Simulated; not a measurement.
Method: DFT PBE, scalar-relativistic, plane waves, PAW. Cutoff 420 eV, Γ-centred meshes of about 0.25 Å⁻¹ or finer for metals and 0.3 Å⁻¹ for insulators (2π included), Gaussian smearing. No spin polarisation.

These are static total energies at zero pressure.

Compare these two cells of Nb4Al2F, each relaxed at this level.

1.

```
Al Nb F
1.0
     2.89703    0.00000    0.00000
    -1.44851    2.50890    0.00000
     0.00000    0.00000   15.67991
Al Nb F
2 4 1
Direct
  0.33333 0.66667 0.73178
  0.66667 0.33333 0.26822
  0.66667 0.33333 0.87728
  0.33333 0.66667 0.12272
  0.66667 0.33333 0.58245
  0.33333 0.66667 0.41755
  0.00000 0.00000 0.00000
```

2.

```
Al Nb F
1.0
     4.58045    0.00000    0.00000
     0.00000    3.57028    0.00000
    -1.92847    0.00000    7.10772
Al Nb F
2 4 1
Cartesian
  1.3260 0.0000 3.5539
  -0.9642 1.7851 3.5539
  3.3760 0.0000 1.3530
  1.3859 1.7851 1.5681
  -0.7240 0.0000 5.7547
  1.2661 1.7851 5.5396
  0.0000 1.7851 0.0000
```

Question: Which form is favoured at zero pressure, and by what margin per atom?

Answer: Cell 1 is lower, by 91 meV/atom. Cell 1 has space group P-3m1 (No. 164), 16.3 Å³/atom and no gap on its mesh; cell 2 has space group P2/m (No. 10), 16.6 Å³/atom and no gap. Counting Al or Nb atoms around F (for each partner element, those within 1.25 times its shortest distance or 1.15 times the sum of covalent radii, where it is the nearest in units of that sum or under 1.3; a plus sign parts groups by distance over the sum of covalent radii), cell 1 has F 6 and cell 2 has F 2+4. In cell 1, Al is surrounded by 6 Nb at 2.83–2.88 Å and 6 Al at 2.90 Å; around Nb on its first site lie 3 F at 2.55 Å, 3 Al at 2.83 Å and 6 Nb at 2.90 Å; F is surrounded by 6 Nb at 2.55 Å and 6 F at 2.90 Å; 1 more site not described. In cell 2, around Al on its first site lie 4 Nb at 2.67 Å, 4 Al at 2.90 Å and 2 Nb at 3.01 Å; around Nb on its first site lie 2 F at 2.54 Å, 2 Nb at 2.68 Å, 3 Al at 2.84–3.01 Å, 2 Nb at 3.15 Å, 1 Al at 3.35 Å and 6 Nb at 3.43–3.62 Å; around F lie 2 Nb at 2.09 Å, 4 Nb at 2.54 Å, 2 Nb at 3.56 Å, 2 F at 3.57 Å and 2 Al at 3.68 Å; 2 more sites not described. Both come from trial cells of a structure search, whose lowest cell (Fmmm, 16.7 Å³/atom) lies 145 meV/atom below the lower of the two.

A magnetic state wasn't ruled out in cells without spin, among them P-3m1, P2/m. With atoms moved at random, cell 2 (by 28 meV/atom) fell into a lower structure. Cell 1 had no clear such test and can be a saddle point. Some candidate types were left out of the draw beforehand, so a known form may be missing.

Run times: 3 of the runs behind this (PBE cell relaxation; inputs of 7 atoms) needed 21 s to 3.6 min of wall time each, on one thread of AMD EPYC 9R45 (Zen 5). Launch command: `dft run input.yaml --threads 1 --pin off --max-ram 2560MiB --backend cpu --events-out ev --progress --plain --runs-dir out`. The hosts were shared, so the times are rough. The program was a development build.
